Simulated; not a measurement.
BAs (wurtzite): G0W0 against its settings

BAs (wurtzite), relaxed with r2SCAN; one-shot G0W0 without spin-orbit coupling. No spin polarisation. The prototype was imposed, so other structures may be more stable.

```yaml
crystal:
  lattice:
    - [3.36545, 0.00000, 0.00000]
    - [-1.68273, 2.91457, 0.00000]
    - [0.00000, 0.00000, 5.57518]
  atoms:
    - { symbol: B, position: [0.33333, 0.66667, 0.00043] }
    - { symbol: B, position: [0.66667, 0.33333, 0.50043] }
    - { symbol: As, position: [0.33333, 0.66667, 0.37457] }
    - { symbol: As, position: [0.66667, 0.33333, 0.87457] }
```

Gaps are read over the mesh points alone. G0W0 values are finite-basis, finite-mesh values.
```
 start       potentials      frequency model   mesh  empty bands  screening cutoff (eV)  Kohn-Sham gap (eV)  G0W0 gap (eV)
r2SCAN              PAW  contour deformation  6×6×4          124                    100                1.33           1.77
r2SCAN              PAW  contour deformation  6×6×4          299                    180                1.33           1.88
r2SCAN              PAW  contour deformation  6×6×4          581                    260                1.33           1.92
 HSE06              PAW  contour deformation  6×6×4          299                    180                1.78           2.02
   PBE              PAW  contour deformation  6×6×4          299                    180                1.14           1.75
  PBE0              PAW  contour deformation  6×6×4          299                    180                2.47           2.16
r2SCAN              PAW     Godby-Needs pole  6×6×4          299                    180                1.33           1.83
r2SCAN              PAW  contour deformation  9×9×4           88                     80                1.37           1.75
r2SCAN  norm-conserving  contour deformation  6×6×4          299                    180                1.32           1.87
```

Over the mesh points the r2SCAN gap of 1.33 eV becomes a quasiparticle gap of 1.92 eV (Γ to M), a change of +0.59 eV. Renormalisation factors Z lie between 0.75 and 0.82.

Raising bands and cutoff together moves the gap by +0.11 eV (100 to 180 eV), then +0.04 eV (180 to 260 eV); the last step is still large, so the basis limit isn't reached. Starting from HSE06 (1.78 eV against r2SCAN's 1.33 eV) gives 2.02 eV, +0.14 eV from G0W0@r2SCAN at the same screening cutoff. Starting from PBE (1.14 eV against r2SCAN's 1.33 eV) gives 1.75 eV, -0.13 eV from G0W0@r2SCAN at the same screening cutoff. Starting from PBE0 (2.47 eV against r2SCAN's 1.33 eV) gives 2.16 eV, +0.28 eV from G0W0@r2SCAN at the same screening cutoff. The Godby-Needs plasmon pole differs from contour deformation by -0.05 eV. Norm-conserving potentials (wave cutoff 1230 eV against 500 eV) shift the quasiparticle gap by -0.01 eV and the r2SCAN gap by -0.01 eV. r2SCAN runs take a wave cutoff of 500 eV.

The program warns that the k mesh is coarse for exact exchange in some of these runs, so their gaps aren't converged.

Run times: 9 timed runs behind this (inputs of 4 atoms) took 20 to 91 s of wall time each (median 30 s), on one NVIDIA H100 GPU, with 2 threads of AMD EPYC 7R13 (Zen 3). The hosts were shared, so the times are rough. The program was a development build.
